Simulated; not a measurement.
Relaxed sheet of W$_{2}$S$_{2}$N (a trial structure of the M2XT2 fcc type):

```
CELL_PARAMETERS angstrom
2.99669 0.00000 0.00000
-1.49834 2.59521 0.00000
0.00000 0.00000 36.02581
ATOMIC_POSITIONS crystal
W 0.33333 0.66667 0.51097
W 0.66667 0.33333 0.43279
N 0.00000 0.00000 0.47188
S 0.66667 0.33333 0.55688
S 0.33333 0.66667 0.38689
```

All numbers below come from an electronic-structure code, DFT PBE+D3(BJ), scalar-relativistic, plane waves, PAW. Settings: cutoff 420 eV, Γ-centred mesh 15×15×1 on the computed 5-atom cell, Gaussian smearing of 0.10 eV; no spin polarisation. The sheet is isolated along c (Coulomb cut-off).

Atoms relax at each strain; stress is positive in compression. Unstrained: gap none (metal or semimetal), thickness 6.124 Å.

Under strain along x (y held):

```json
{"strain (%)": "-2", "ΔE (meV/cell)": "18.8", "σxx (N/m)": "4.33", "σyy (N/m)": "1.35", "gap": "none (metal or semimetal)", "thickness (Å)": "6.186"}
{"strain (%)": "+2", "ΔE (meV/cell)": "?", "σxx (N/m)": "?", "σyy (N/m)": "?", "gap": "?", "thickness (Å)": "?"}
{"strain (%)": "+5", "ΔE (meV/cell)": "80.3", "σxx (N/m)": "-5.87", "σyy (N/m)": "-0.46", "gap": "none (metal or semimetal)", "thickness (Å)": "5.923"}
```

(1) Fill in the missing row.

Spin-orbit coupling is left out, which matters for the bands of heavy elements. Spin polarisation was left out, and a magnetic state may lie lower.

Results:

(1) ΔE (meV/cell): 17.0, σxx (N/m): -3.39, σyy (N/m): -0.93, gap: none (metal or semimetal), thickness (Å): 6.058.

Wall times with 5 atoms in the input, where recorded: PBE+D3(BJ) cell relaxation, 73 s; PBE+D3(BJ) relaxation (3 runs), 2.9 to 3.6 min each. They ran on one thread (processor not recorded). Each time covers all that its run computed. The program was a development build.
